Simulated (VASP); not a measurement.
Set up this calculation in VASP 6.6.1, as the native input.

```
Task                   : single point
Functional             : PBE
Potentials or basis    : VASP PAW PBE potentials, release 64 (Fe)
Cutoff                 : 520 eV
k mesh                 : 15 × 15 × 7
Occupations            : fermi-dirac, width 0.1 eV
Spin                   : no spin polarisation
Dipole correction      : no
Further INCAR settings : ALGO = Fast; EDIFF = 1e-06; NBANDS = 15
```

The structure of Fe lies in POSCAR:

```
Fe
1.0
    1.2459030000      2.1579630000      0.0000000000
   -1.2459030000      2.1579630000      0.0000000000
    0.0000000000      0.0000000000      4.6255680000
Fe
2
Direct
    0.3333300000      0.3333400000      0.2500000000
    0.6666600000      0.6666700000      0.7500000000
```

The cell was built by a generator and needn't be a form met in nature.

One way to write it, as run:

INCAR

```
SYSTEM = Fe
ALGO = Fast
EDIFF = 1E-6
ENCUT = 520
GGA = PE
ISIF = 2
ISMEAR = -1
LASPH = .True.
LCHARG = .True.
LELF = .True.
LREAL = .False.
LVHAR = .True.
LWAVE = .False.
NBANDS = 15
NELM = 60
PREC = Accurate
SIGMA = 0.1
```

KPOINTS

```
k-points
0
Gamma
  15 15 7
  0 0 0
```

Potentials or basis: VASP PAW PBE potentials, release 64 (Fe).

Command:

```sh
$ cat potpaw_PBE.64/Fe/POTCAR > POTCAR
$ mpirun -np 1 vasp_std > vasp.out
```

It gave:

```yaml
Pressure: -30.8 GPa
Band_gap_on_the_k_mesh: none (metal or under the smearing width)
```

Caveat: the pressure on the cell as given is tens of GPa; the run has no spin polarisation.

Wall time 87 s on 1 thread of AMD EPYC 7R13 Processor (Zen 3), on a shared host, peak memory 0.17 GiB.
